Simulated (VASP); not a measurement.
Crystal: NiP.

```
CELL_PARAMETERS angstrom
0.00000 2.51726 2.51726
2.51726 0.00000 2.51726
2.51726 2.51726 0.00000
ATOMIC_POSITIONS crystal
Ni 0.00000 0.00000 0.00000
P 0.25000 0.25000 0.25000
```

The cell was built by a generator and needn't be a form met in nature.

- Program: VASP 6.6.1
- Task: relaxation of cell and atoms
- Functional: revTPSS
- Potentials or basis: VASP PAW PBE potentials, release 64 (Ni, P)
- Cutoff: 600 eV
- k mesh: 9 × 9 × 9
- Occupations: gaussian, width 0.05 eV
- Spin: collinear spin, ferromagnetic start
- Starting moments: [1.0, 0.0] μB

At the start: pressure -3.5 GPa; volume 15.95 Å³/atom.

Problem. How do energy, volume and symmetry change on relaxing?

Solution. Over 3 steps the energy falls by 5.1 meV/atom and the volume is 15.49 Å³/atom (-2.9 %); space group F-43m (No. 216, to 0.05 Å); moment 0.00 μB per cell.

Step by step:
| step | energy change (eV) | largest force (eV/Å) | pressure (GPa) | volume (Å³) |
| --- | --- | --- | --- | --- |
| 1 | 0.0000 | 0.0000 | -3.52 | 31.90 |
| 2 | -0.0043 | 0.0000 | 2.88 | 30.31 |
| 3 | -0.0102 | 0.0000 | -0.02 | 30.99 |

Final structure:
```yaml
crystal:
  lattice:
    - [0.00000, 2.49302, 2.49302]
    - [2.49302, 0.00000, 2.49302]
    - [2.49302, 2.49302, 0.00000]
  atoms:
    - { symbol: Ni, position: [0.00000, 0.00000, 0.00000] }
    - { symbol: P, position: [0.25000, 0.25000, 0.25000] }
```

Caveat: the PAW data sets were made with another functional, which shifts forces and pressure a little.

The revTPSS cell relaxation behind this (2 atoms in its input) took 3.9 min of wall time on one MPI rank of Intel Xeon Platinum 8488C (Sapphire Rapids). The command was `mpirun -np 1 vasp_std > vasp.out`. The host was shared with other jobs.
